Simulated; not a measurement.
Stability checks on a candidate for TmH2

The cell was reached from a generator's guess, though it ends in a space group that the Crystallography Open Database lists for this formula.

Method: DFT PBE, scalar-relativistic, plane waves, PAW, and for the lanthanide a 4f-in-core norm-conserving potential. Plane waves to 690 eV, a 16×16×16 mesh through Γ for the 3-atom cell and 0.10 eV Gaussian smearing; no spin polarisation.

```cif
data_structure
_symmetry_space_group_name_H-M 'P 1'
_symmetry_Int_Tables_number 1
_cell_length_a 3.5873
_cell_length_b 3.5873
_cell_length_c 3.5873
_cell_angle_alpha 60.000
_cell_angle_beta 60.000
_cell_angle_gamma 60.000
_cell_volume 32.64
loop_
_atom_site_label
_atom_site_type_symbol
_atom_site_fract_x
_atom_site_fract_y
_atom_site_fract_z
_atom_site_occupancy
Tm1 Tm 0.00000 0.00000 0.00000 1
H1 H 0.25000 0.25000 0.25000 1
H2 H 0.75000 0.75000 0.75000 1
```

Energies over the elements count from the elements' standard structures at the same level (H₂ as a molecule), with no fitted energy shifts.

Question: These tests were run: energy against the elements; random kick, then relaxation without symmetry; phonons at Γ; elastic tensor. What do they show?

Answer:

```csv
test,result
energy against the elements,−0.69 eV/atom
"random kick, then relaxation without symmetry",returns
phonons at Γ,lowest optical mode 934 cm⁻¹
elastic tensor,least eigenvalue 74 GPa
```

It fails none of these tests. Other phases of the system weren't compared here, so this isn't yet thermodynamic stability. Phonons away from Γ weren't computed.

With hydrogen, zero-point motion can shift formation energies by some tens of meV/atom. The kick test ran on a coarse mesh. The run for the phonons used a 16×16×16 k mesh and Fermi–Dirac smearing of 0.15 eV. The run for the elastic tensor used a 16×16×16 k mesh and Fermi–Dirac smearing of 0.15 eV.

The lanthanide is trivalent by construction, without f bands, f moments or other valences. The reference runs of the other elements, and any phases without the lanthanide, used 420 eV, which shifts energies against them by under 10 meV/atom. The lanthanide's reference is the lowest of its hcp, dhcp and fcc cells.

Wall times, where recorded: PBE single point (3 atoms), 0.91 s; PBE cell relaxation (3 atoms), 45 s; PBE phonon run, 68 s; PBE elastic-constant run (3 atoms), 3.5 min. They ran on one thread of Arm Neoverse V1. Launch command: `dft run input.yaml --threads 1 --pin off --max-ram 2560MiB --backend cpu --events-out ev --progress --plain --runs-dir out`. The times give a sense of scale, and aren't a controlled comparison. The hosts were shared, and the program was a development build.
